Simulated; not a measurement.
Input and steps of a relaxation of cell and atoms on La2ScN3 on the sites of Sr2PdO3 (No. 71) (a plane-wave code, PBEsol). It starts from a supercell of the PBEsol minimum, slightly strained and with each coordinate displaced at random by about 0.03 Å.

```yaml
crystal:
  lattice:
    - [-1.784161965, 2.0098388903, 6.5908479378]
    - [1.7120552647, -2.1221983799, 6.6067049004]
    - [1.8062625979, 2.1411396347, -6.6260863476]
  atoms:
    - { symbol: La, position: [0.6550333657, 0.6552281578, 0.0018115631] }
    - { symbol: La, position: [0.3535062277, 0.3530798906, 0.0083197306] }
    - { symbol: Sc, position: [0.0022090578, 0.0170945618, 0.0100601433] }
    - { symbol: "N", position: [0.8251109045, 0.8247443462, -0.0213862343] }
    - { symbol: "N", position: [0.1598269349, 0.1511773287, -0.0244669181] }
    - { symbol: "N", position: [0.4886217154, 0.0118876254, 0.498580899] }
kpoints:
  mp_grid: { grid: [6, 6, 6] }
hamiltonian:
  xc: pbesol
scf:
  occupations: { method: fermi_dirac, width: 0.05 }
relax:
  f_tol: 0.01
  cell: {}
  max_steps: 120
```

The trajectory has 20 recorded frames, each with positions in Å and forces in eV/Å. Some frames, the last among them, repeat a geometry solved again on a basis re-selected at its cell; pressure is positive in compression.

Step 1: energy 0.0 meV/atom from step 1, largest force component 0.472 eV/Å, pressure +0.98 GPa
```xyz
6
Lattice="-1.7842 2.0098 6.5908 1.7121 -2.1222 6.6067 1.8063 2.1411 -6.6261" Properties=species:S:1:pos:R:3:forces:R:3 pbc="T T T"
La   -0.0436   -0.0701    8.6341    0.1447   -0.0413    0.2572
La   -0.0112   -0.0210    4.6075    0.0397   -0.1509    0.0606
Sc    0.0435   -0.0103    0.0608   -0.0476   -0.3403   -0.3983
N    -0.0988   -0.1377   11.0287   -0.0865    0.0062    0.2944
N    -0.0705   -0.0520    2.2143   -0.1127    0.0546   -0.3231
N     0.0491    2.0244   -0.0047    0.0623    0.4716    0.1092
```

Step 2 (rejected): energy +27.2 meV/atom from step 1, largest force component 0.989 eV/Å, pressure -3.02 GPa
```xyz
6
Lattice="-1.8201 2.2242 6.7274 1.8085 -1.9197 6.6296 1.8264 1.9242 -6.6320" Properties=species:S:1:pos:R:3:forces:R:3 pbc="T T T"
La    0.0323    0.2017    8.8237    0.0059   -0.0671   -0.9891
La    0.0166    0.0401    4.6210    0.0501    0.3557    0.5526
Sc    0.0402    0.0354    0.0308   -0.0066   -0.5384    0.1139
N    -0.0790    0.1948   11.2017   -0.1460    0.3555   -0.3081
N    -0.0924    0.0127    2.1744   -0.1644   -0.0654    0.7634
N     0.0654    2.0861    0.0718    0.2611   -0.0402   -0.1327
```

Step 3: energy -6.4 meV/atom from step 1, largest force component 0.351 eV/Å, pressure -0.55 GPa
```xyz
6
Lattice="-1.7967 2.0755 6.6166 1.7641 -2.0564 6.6021 1.8111 2.0684 -6.6106" Properties=species:S:1:pos:R:3:forces:R:3 pbc="T T T"
La   -0.0006    0.0096    8.6660    0.0679   -0.0262   -0.0230
La    0.0075    0.0027    4.6158    0.0381   -0.0148    0.0265
Sc    0.0421    0.0002    0.0460   -0.0263   -0.3510   -0.1939
N    -0.0820   -0.0265   11.0567   -0.1107    0.0724    0.1357
N    -0.0821   -0.0332    2.1990   -0.1306    0.0410    0.0282
N     0.0596    2.0417    0.0194    0.1615    0.2786    0.0264
```

Step 4: energy -19.3 meV/atom from step 1, largest force component 0.594 eV/Å, pressure +0.95 GPa
```xyz
6
Lattice="-1.7587 2.0805 6.5888 1.7921 -2.0668 6.5933 1.7544 2.0632 -6.5844" Properties=species:S:1:pos:R:3:forces:R:3 pbc="T T T"
La    0.0731   -0.0095    8.6594    0.0157   -0.0204   -0.3294
La    0.0493   -0.0175    4.6055    0.0504    0.0111   -0.0298
Sc    0.0550   -0.0225    0.0125   -0.0198    0.1359    0.2590
N    -0.1039   -0.0098   11.0543   -0.3321    0.0347   -0.0402
N    -0.1530   -0.0207    2.1754   -0.3084    0.0271    0.1569
N     0.1481    2.0635    0.0215    0.5942   -0.1884   -0.0163
```

Step 5: energy -48.0 meV/atom from step 1, largest force component 0.838 eV/Å, pressure -2.73 GPa
```xyz
6
Lattice="-1.8345 2.1065 6.6004 1.8053 -2.0735 6.5825 1.8306 2.0698 -6.5898" Properties=species:S:1:pos:R:3:forces:R:3 pbc="T T T"
La    0.0453   -0.0009    8.6333    0.0822    0.0024    0.3658
La    0.0440   -0.0168    4.6015    0.1019    0.0540   -0.3204
Sc    0.0875   -0.0200    0.0307   -0.1809    0.0199   -0.0381
N    -0.2636    0.0129   11.0534   -0.4396    0.0060    0.2864
N    -0.2772   -0.0121    2.1844   -0.4019   -0.0161   -0.3158
N     0.3069    2.0744    0.0296    0.8384   -0.0663    0.0220
```

Step 6: energy -84.9 meV/atom from step 1, largest force component 0.682 eV/Å, pressure -4.15 GPa
```xyz
6
Lattice="-1.8808 2.1214 6.6144 1.8129 -2.0766 6.5826 1.8758 2.0716 -6.5999" Properties=species:S:1:pos:R:3:forces:R:3 pbc="T T T"
La    0.0328    0.0011    8.6529    0.1281    0.0517    0.5686
La    0.0460   -0.0184    4.5715    0.1234    0.1038   -0.1981
Sc    0.1199   -0.0167    0.0424   -0.2663   -0.0588   -0.2019
N    -0.4309    0.0309   11.0818   -0.2808   -0.0471    0.5724
N    -0.4184   -0.0062    2.1737   -0.2046   -0.0512   -0.6817
N     0.5149    2.0784    0.0408    0.5003    0.0015   -0.0592
```

Step 7: energy -124.9 meV/atom from step 1, largest force component 0.275 eV/Å, pressure +0.53 GPa
```xyz
6
Lattice="-1.8714 2.0214 6.6137 1.8553 -2.0287 6.6135 1.8702 2.0263 -6.6169" Properties=species:S:1:pos:R:3:forces:R:3 pbc="T T T"
La    0.0432   -0.0270    8.7363   -0.1150    0.0283   -0.0866
La    0.0485   -0.0236    4.5378   -0.1182    0.0187    0.1988
Sc    0.0983   -0.0195    0.0303   -0.0742   -0.0072   -0.0499
N    -0.4772   -0.0203   11.1882   -0.0054   -0.0337   -0.0677
N    -0.4761   -0.0175    2.0963    0.0376   -0.0173    0.0268
N     0.7336    2.0037    0.0266    0.2752    0.0112   -0.0213
```

Step 8: energy -130.9 meV/atom from step 1, largest force component 0.197 eV/Å, pressure +1.17 GPa
```xyz
6
Lattice="-1.8862 1.9755 6.6664 1.8847 -1.9847 6.6718 1.8883 1.9845 -6.6712" Properties=species:S:1:pos:R:3:forces:R:3 pbc="T T T"
La    0.0265   -0.0231    8.8197   -0.1756   -0.0072   -0.0519
La    0.0269   -0.0195    4.5776   -0.1618   -0.0229   -0.0110
Sc    0.0624   -0.0197    0.0248    0.0416    0.0191    0.0475
N    -0.4654   -0.0281   11.2908    0.0520    0.0090   -0.1478
N    -0.4629   -0.0201    2.1032    0.0466    0.0078    0.1318
N     0.8140    1.9612    0.0221    0.1972   -0.0058    0.0314
```

Step 9: energy -140.8 meV/atom from step 1, largest force component 0.250 eV/Å, pressure +0.22 GPa
```xyz
6
Lattice="-1.9209 1.8710 6.8673 1.9307 -1.8794 6.8781 1.9318 1.8853 -6.8746" Properties=species:S:1:pos:R:3:forces:R:3 pbc="T T T"
La   -0.0646   -0.0133    9.1210   -0.1026   -0.0325   -0.2406
La   -0.0575   -0.0107    4.6979   -0.1371   -0.0710   -0.0051
Sc   -0.0123   -0.0167    0.0234    0.2500    0.0213    0.0764
N    -0.4295   -0.0423   11.6568    0.0345    0.0801   -0.2149
N    -0.4234   -0.0245    2.1481   -0.0739    0.0369    0.1651
N     1.0156    1.8635    0.0092    0.0289   -0.0348    0.2191
```

Step 10: energy -152.4 meV/atom from step 1, largest force component 0.270 eV/Å, pressure +3.21 GPa
```xyz
6
Lattice="-1.8408 1.8293 7.1309 1.8425 -1.8219 7.1353 1.8444 1.8221 -7.1356" Properties=species:S:1:pos:R:3:forces:R:3 pbc="T T T"
La   -0.1650   -0.0101    9.4471    0.1059   -0.0022    0.1468
La   -0.1643   -0.0107    4.8815    0.1000   -0.0205   -0.1927
Sc   -0.0391   -0.0170    0.0290   -0.2609    0.0073    0.0186
N    -0.3454   -0.0152   12.0808    0.0484    0.0170    0.2697
N    -0.3420   -0.0179    2.2418    0.0270    0.0096   -0.2666
N     1.0643    1.8092    0.0254   -0.0203   -0.0112    0.0242
```

Step 11: energy -152.0 meV/atom from step 1, largest force component 0.269 eV/Å, pressure -2.04 GPa
```xyz
6
Lattice="-1.8566 1.8756 7.2313 1.8327 -1.8603 7.2259 1.8569 1.8578 -7.2333" Properties=species:S:1:pos:R:3:forces:R:3 pbc="T T T"
La   -0.1456   -0.0033    9.5636   -0.1147   -0.0262   -0.0130
La   -0.1443   -0.0154    4.9507   -0.1142    0.0167    0.1155
Sc   -0.0338   -0.0188    0.0318   -0.0097    0.0103    0.0614
N    -0.4103   -0.0039   12.2755    0.1451   -0.0059    0.1312
N    -0.3946   -0.0101    2.2245    0.2079   -0.0161   -0.0263
N     1.0840    1.8446    0.0450   -0.1144    0.0212   -0.2687
```

Step 12: energy -156.6 meV/atom from step 1, largest force component 0.159 eV/Å, pressure +0.16 GPa
```xyz
6
Lattice="-1.8440 1.8412 7.2304 1.8341 -1.8332 7.2314 1.8473 1.8332 -7.2352" Properties=species:S:1:pos:R:3:forces:R:3 pbc="T T T"
La   -0.1698   -0.0108    9.5610   -0.0144    0.0009   -0.0621
La   -0.1679   -0.0146    4.9621   -0.0138    0.0046    0.0609
Sc   -0.0593   -0.0168    0.0303   -0.0184    0.0017   -0.0031
N    -0.3460   -0.0115   12.3079   -0.0549   -0.0024   -0.1433
N    -0.3350   -0.0160    2.2119   -0.0574    0.0013    0.1439
N     1.0627    1.8201    0.0259    0.1590   -0.0060    0.0037
```

Step 13: energy -157.3 meV/atom from step 1, largest force component 0.021 eV/Å, pressure +0.03 GPa
```xyz
6
Lattice="-1.8455 1.8442 7.2106 1.8411 -1.8349 7.2126 1.8483 1.8344 -7.2148" Properties=species:S:1:pos:R:3:forces:R:3 pbc="T T T"
La   -0.1662   -0.0098    9.5395    0.0099   -0.0008    0.0104
La   -0.1652   -0.0132    4.9443    0.0084   -0.0016   -0.0098
Sc   -0.0578   -0.0167    0.0304    0.0188   -0.0016   -0.0046
N    -0.3521   -0.0105   12.2593   -0.0072    0.0011    0.0026
N    -0.3467   -0.0156    2.2214   -0.0092    0.0003    0.0006
N     1.0837    1.8208    0.0268   -0.0208    0.0025    0.0007
```

Step 14: energy -157.3 meV/atom from step 1, largest force component 0.006 eV/Å, pressure +0.02 GPa
```xyz
6
Lattice="-1.8456 1.8446 7.2115 1.8407 -1.8354 7.2134 1.8486 1.8351 -7.2157" Properties=species:S:1:pos:R:3:forces:R:3 pbc="T T T"
La   -0.1642   -0.0101    9.5404    0.0000    0.0006    0.0037
La   -0.1629   -0.0136    4.9445   -0.0022    0.0006   -0.0055
Sc   -0.0552   -0.0170    0.0294   -0.0014    0.0022    0.0059
N    -0.3538   -0.0105   12.2613    0.0017   -0.0005   -0.0016
N    -0.3492   -0.0156    2.2229    0.0028   -0.0004   -0.0001
N     1.0804    1.8221    0.0267   -0.0008   -0.0025   -0.0023
```

Step 15: energy -162.7 meV/atom from step 1, largest force component 0.006 eV/Å, pressure +0.42 GPa
```xyz
6
Lattice="-1.8456 1.8446 7.2115 1.8407 -1.8354 7.2134 1.8486 1.8351 -7.2157" Properties=species:S:1:pos:R:3:forces:R:3 pbc="T T T"
La   -0.1642   -0.0101    9.5404   -0.0017    0.0005   -0.0014
La   -0.1629   -0.0136    4.9445   -0.0037    0.0006   -0.0014
Sc   -0.0552   -0.0170    0.0294   -0.0033    0.0022    0.0057
N    -0.3538   -0.0105   12.2613    0.0029   -0.0005    0.0017
N    -0.3492   -0.0156    2.2229    0.0039   -0.0005   -0.0028
N     1.0804    1.8221    0.0267    0.0020   -0.0023   -0.0017
```

Step 16: energy -163.1 meV/atom from step 1, largest force component 0.016 eV/Å, pressure -0.05 GPa
```xyz
6
Lattice="-1.8440 1.8365 7.2685 1.8452 -1.8235 7.2712 1.8462 1.8225 -7.2721" Properties=species:S:1:pos:R:3:forces:R:3 pbc="T T T"
La   -0.1732   -0.0081    9.6088    0.0022    0.0000    0.0152
La   -0.1738   -0.0122    4.9911    0.0025   -0.0003   -0.0157
Sc   -0.0603   -0.0168    0.0302   -0.0055   -0.0003   -0.0018
N    -0.3422   -0.0063   12.3705   -0.0039   -0.0001    0.0109
N    -0.3426   -0.0151    2.2281   -0.0044    0.0000   -0.0091
N     1.0990    1.8116    0.0278    0.0091    0.0007    0.0004
```

Step 17: energy -163.1 meV/atom from step 1, largest force component 0.036 eV/Å, pressure -0.02 GPa
```xyz
6
Lattice="-1.8406 1.8353 7.2789 1.8427 -1.8218 7.2817 1.8424 1.8204 -7.2824" Properties=species:S:1:pos:R:3:forces:R:3 pbc="T T T"
La   -0.1759   -0.0079    9.6244    0.0036    0.0000   -0.0363
La   -0.1765   -0.0122    4.9961    0.0035    0.0002    0.0362
Sc   -0.0620   -0.0169    0.0299   -0.0065   -0.0004   -0.0001
N    -0.3404   -0.0055   12.3917   -0.0018    0.0002   -0.0006
N    -0.3418   -0.0149    2.2285   -0.0017    0.0002    0.0008
N     1.1050    1.8103    0.0279    0.0029   -0.0002   -0.0001
```

Step 18: energy -163.1 meV/atom from step 1, largest force component 0.009 eV/Å, pressure +0.04 GPa
```xyz
6
Lattice="-1.8392 1.8353 7.2833 1.8416 -1.8214 7.2861 1.8408 1.8199 -7.2867" Properties=species:S:1:pos:R:3:forces:R:3 pbc="T T T"
La   -0.1759   -0.0077    9.6272    0.0009   -0.0002    0.0044
La   -0.1766   -0.0121    5.0023    0.0003   -0.0003   -0.0037
Sc   -0.0635   -0.0169    0.0301   -0.0015   -0.0008   -0.0019
N    -0.3391   -0.0052   12.4009   -0.0007    0.0004    0.0091
N    -0.3407   -0.0149    2.2281   -0.0011    0.0003   -0.0083
N     1.1049    1.8100    0.0280    0.0020    0.0006    0.0005
```

Step 19: energy -163.1 meV/atom from step 1, largest force component 0.004 eV/Å, pressure -0.01 GPa
```xyz
6
Lattice="-1.8400 1.8353 7.2833 1.8419 -1.8218 7.2861 1.8417 1.8203 -7.2868" Properties=species:S:1:pos:R:3:forces:R:3 pbc="T T T"
La   -0.1762   -0.0079    9.6271    0.0015   -0.0004    0.0008
La   -0.1770   -0.0122    5.0025    0.0020   -0.0003   -0.0021
Sc   -0.0631   -0.0169    0.0300   -0.0021   -0.0003    0.0006
N    -0.3401   -0.0055   12.4014   -0.0010    0.0000    0.0044
N    -0.3411   -0.0149    2.2273   -0.0015    0.0002   -0.0028
N     1.1055    1.8101    0.0280    0.0011    0.0008   -0.0009
```

Step 20: energy -163.2 meV/atom from step 1, largest force component 0.004 eV/Å, pressure -0.01 GPa
```xyz
6
Lattice="-1.8400 1.8353 7.2833 1.8419 -1.8218 7.2861 1.8417 1.8203 -7.2868" Properties=species:S:1:pos:R:3:forces:R:3 pbc="T T T"
La   -0.1762   -0.0079    9.6271    0.0013   -0.0004    0.0007
La   -0.1770   -0.0122    5.0025    0.0018   -0.0003   -0.0020
Sc   -0.0631   -0.0169    0.0300   -0.0022   -0.0003    0.0006
N    -0.3401   -0.0055   12.4014   -0.0008    0.0000    0.0045
N    -0.3411   -0.0149    2.2273   -0.0013    0.0002   -0.0029
N     1.1055    1.8101    0.0280    0.0012    0.0008   -0.0009
```

In 18 steps the volume changed by +1.8 %; between the first SCF and the last, each on a basis chosen for its cell, the energy fell by 163 meV an atom. At the end: it is orthorhombic, Imm2 (No. 44); a = 3.656 Å, b = 14.569 Å, c = 3.684 Å in the conventional setting, 16.35 Å³ an atom. La is surrounded by 6 N at 2.38–2.78 Å; Sc is surrounded by 4 N at 2.17–2.22 Å; N is surrounded by 1 Sc at 2.22 Å and 5 La at 2.48–2.78 Å; N is surrounded by 2 Sc at 2.17 Å and 2 La at 2.38 Å.

Run as `dft run input.yaml --threads 2 --pin off --max-ram 2211MiB --backend cpu --events-out ev --progress --plain --runs-dir out`. Wall time 6.7 min on 2 threads of Arm Neoverse V1 (shared host); peak host memory 0.56 GiB.

No spin polarisation. The prototype was imposed, so other structures may be more stable.
